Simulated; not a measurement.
**Settings compared: Sn**

The input file (plane waves):

```yaml
crystal:
  lattice:
    - [3.104721, 2.11428, 0.0]
    - [3.104721, -2.11428, 0.0]
    - [0.0, 0.0, -8.188723]
  atoms:
    - { symbol: Sn, position: [0.1381, 0.8619, 0.8891] }
    - { symbol: Sn, position: [0.3619, 0.6381, 0.3891] }
    - { symbol: Sn, position: [0.8619, 0.1381, 0.1109] }
    - { symbol: Sn, position: [0.6381, 0.3619, 0.6109] }
  symmetry: { tolerance: 0.0003 }
kpoints:
  mp_grid: { grid: [5, 5, 3], shift: [0, 0, 0] }
magnetization:
  spin_polarized: false
scf:
  occupations: { method: fermi_dirac }
hamiltonian:
  pseudopotentials: { kind: paw }
  xc: pbe
basis:
  ecutwfc: 420
output:
  forces: true
  stress: true
  eigenvalues: true
```

The command:

```bash
dft run input.yaml --threads 1 --pin off --max-ram 2560MiB --backend cpu --events-out ev --progress --plain --runs-dir out
```

Origin of the cell: a known structure type with other elements, at an estimated volume, so it need not be a known compound.

The smearing width isn't typed, so it takes its default of 0.1 eV.

Output of this run (shortened):

```
Pseudopotentials: kind: paw
Pseudopotential: Sn, paw, valence charge 14, recommended cutoff 420 eV (normal), Sn.paw
Functional definition: PBE
  exchange = pbe_x(kappa = kappa, mu = beta*pi^2/3)
  correlation = pbe_c(beta = beta)
Crystal: 4 atoms, lattice volume = 107.506 Å³
Basis set: ecut = 420 eV, 2079 PW (Γ), exchange–correlation on 54×54×120 points (8 copies of the dense FFT grid, shifted against one another)
Bands: 34, of which v1, the nominal top of the filled ones, is band 28 counted from 1 (27 counted from 0)
Symmetry: 8 space group operations
Space group: Cmce (ITA 64), of the structure as read, at distance tolerance 1.4e-3 Å
k-points: 18 of 75
Initial density: superposition of atomic densities (neutral atoms: chi_scale 0, normalization atom), corrected by the library's trained network
Functional: x = pbe(κ = 0.804, μ = 0.219515), c = pbe(β = 0.066725)
SCF iter   1: F=—  HF=-24089.650132 eV  Δρ=1.93e-3  dr2=5.66e-3
SCF iter   2: F=—  HF=-24089.649677 eV  Δρ=1.22e-3  dr2=2.55e-3
SCF iter   3: F=—  HF=-24089.649295 eV  Δρ=2.15e-4  dr2=1.00e-4
SCF iter   4: F=—  HF=-24089.649280 eV  Δρ=1.10e-4  dr2=1.22e-5
SCF iter   5: F=—  HF=-24089.649280 eV  Δρ=1.84e-5  dr2=5.70e-7
SCF iter   6: F=-24089.649280 eV  HF=-24089.649280 eV  Δρ=6.63e-6  dr2=7.41e-8
SCF 1 converged in 6 iterations: F = -24089.649280 eV  dr2 = 7.41e-8
SCF converged after 6 iterations
Free energy (F): -24089.649280 eV
Harris-Foulkes:  -24089.649280 eV  (|F-HF|=1.92e-8)
Internal energy: -24089.566008 eV  (E = F + TS)
E sigma→0 (E₀):  -24089.607644 eV
Entropy (-TS):   -0.083272 eV (-20.818 meV/atom)
Fermi energy:    10.904927 eV
--- Per-component energies (eV) ---
  E_band       = -345.174819
  E_kinetic    = 758.983898
  E_local      = -3724.710806  (includes V_loc(G=0)·N_el)
  E_nonlocal   = -128.345736
  E_hartree    = 2277.867910
  E_xc         = -1536.260134
  E_vxc        = -391.684549  (∫ρ·V_xc dr)
  E_paw        = -16541.929192  (= ΣΔE_a)
  E_vpaw       = -1415.145691  (= ΣTr[D̂ρ^β])
  E_aug_tail   = -0.000002  (compensation charges beyond the density's cutoff)
  E_ewald      = -5195.171946
  E_smearing   = -0.083272  (= −TS)
  Σ components = -24089.649280   (vs F -24089.649280, Δ=0.00e0)
--- Forces (eV/Å), atoms counted from 1 ---
  atom   1  Sn     0.000000     7.051730    10.823748
  atom   2  Sn     0.000000    -7.051730    10.823748
  atom   3  Sn     0.000000    -7.051730   -10.823748
  atom   4  Sn     0.000000     7.051730   -10.823748
  max |Σ_I F_I| component: 1.78e-15 eV/Å
--- Stress (GPa, compression-positive) ---
       -1.879548       0.000000       0.000000
        0.000000      24.445851       0.000000
        0.000000       0.000000      59.702033
  P = ⅓ Tr σ = 27.4228 GPa (274.228 kbar)
```

The same input was run again with these changes:

1. `scf.mixing.algorithm` default → broyden; `scf.mixing.beta` default → 0.5; `scf.mixing.ndim` default → 16
2. `scf.convergence.dr2_threshold` default → 1.0e-08; `scf.mixing.preconditioner` default → resta
3. `hamiltonian.xc` pbe → lda; `scf.mixing.algorithm` default → msr1; `scf.mixing.beta` default → 0.2; `scf.mixing.ndim` default → 4
4. `magnetization` { spin_polarized: false } → default; `crystal.atoms[0].spin` default → 2.0; `scf.max_iter` default → 80; typed moments: Sn1 2

| run | end | SCF iterations | P (GPa) | max force component (eV/Å) | moment (μB) | ΔE(σ→0) (meV/atom) |
| --- | --- | --- | --- | --- | --- | --- |
| base | converged | 6 | 27.42 | 10.824 | – | 0 |
| 1 | converged | 7 | 27.42 | 10.824 | – | 0.00 |
| 2 | converged | 6 | 27.42 | 10.824 | – | 0.00 |
| 3 | converged | 7 | 22.34 | 10.209 | – | – |
| 4 | input refused | 0 | – | – | – | – |

Energies are compared only where functional, datasets, charge and starting cell are the same.

Caveats of the base run: the given cell is far from equilibrium, with atoms too close or a volume far off; the k mesh is coarse if the cell is a metal.

The base run ran for 3.5 s on 1 thread of Arm Neoverse V2, with other jobs on the host, peak memory 0.42 GiB, from the program's own first density.
